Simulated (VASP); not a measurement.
CaBeBC:

```
Ca Be B C
1.0
     3.30873    0.00000    0.00000
    -1.65436    2.86544    0.00000
     0.00000    0.00000    5.13044
Ca Be B C
1 1 1 1
Direct
  0.33333 0.66667 0.52855
  0.00000 0.00000 0.97873
  0.66667 0.33333 0.14802
  0.66667 0.33333 0.86833
```

The cell was built by a generator and needn't be a form met in nature.

```yaml
Program: VASP 6.6.1
Task: relaxation of cell and atoms
Functional: PBE
Dispersion: D3(BJ)
Potentials_or_basis: VASP PAW PBE potentials, release 64 (Ca_sv, Be, B, C)
Cutoff: 600 eV
k_mesh: 7 × 7 × 4
Occupations: fermi-dirac, width 0.05 eV
Spin: no spin polarisation
```

At the start: pressure -3.2 GPa; volume 12.16 Å³/atom.

Problem. How do energy, volume and symmetry change on relaxing?

Solution. Over 11 steps the energy falls by 4.2 meV/atom and the volume is 11.75 Å³/atom (-3.4 %); space group P3m1 (No. 156, to 0.05 Å).

Step by step:
| step | energy change (eV) | largest force (eV/Å) | pressure (GPa) | volume (Å³) |
| --- | --- | --- | --- | --- |
| 1 | 0.0000 | 0.0166 | -3.15 | 48.64 |
| 2 | -0.0139 | 0.4506 | 0.67 | 46.98 |
| 3 | -0.0144 | 0.3854 | 0.09 | 47.22 |
| 4 | -0.0013 | 0.9603 | 0.01 | 46.44 |
| 5 | -0.0166 | 0.0171 | 0.04 | 47.00 |
| 6 | -0.0166 | 0.0138 | 0.06 | 47.01 |
| 7 | -0.0167 | 0.0109 | -0.07 | 47.05 |
| 8 | -0.0167 | 0.0115 | -0.10 | 47.06 |
| 9 | -0.0167 | 0.0201 | -0.03 | 47.03 |
| 10 | -0.0167 | 0.0216 | -0.03 | 47.03 |
| 11 | -0.0167 | 0.0060 | -0.01 | 47.01 |

Final structure:
```
CELL_PARAMETERS angstrom
3.26637 0.00000 0.00000
-1.63318 2.82876 0.00000
0.00000 0.00000 5.08747
ATOMIC_POSITIONS crystal
Ca 0.33333 0.66667 0.52820
Be 0.00000 0.00000 0.97852
B 0.66667 0.33333 0.14923
C 0.66667 0.33333 0.86768
```

Caveat: pairwise dispersion overbinds metals, which lowers pressure and volume.

Run time: the PBE+D3(BJ) cell relaxation behind this (4 atoms in its input) took 2.9 min (wall time) on one MPI rank of Intel Xeon Platinum 8488C (Sapphire Rapids). Launch command: `mpirun -np 1 vasp_std > vasp.out`. The host was shared, so the time is rough.
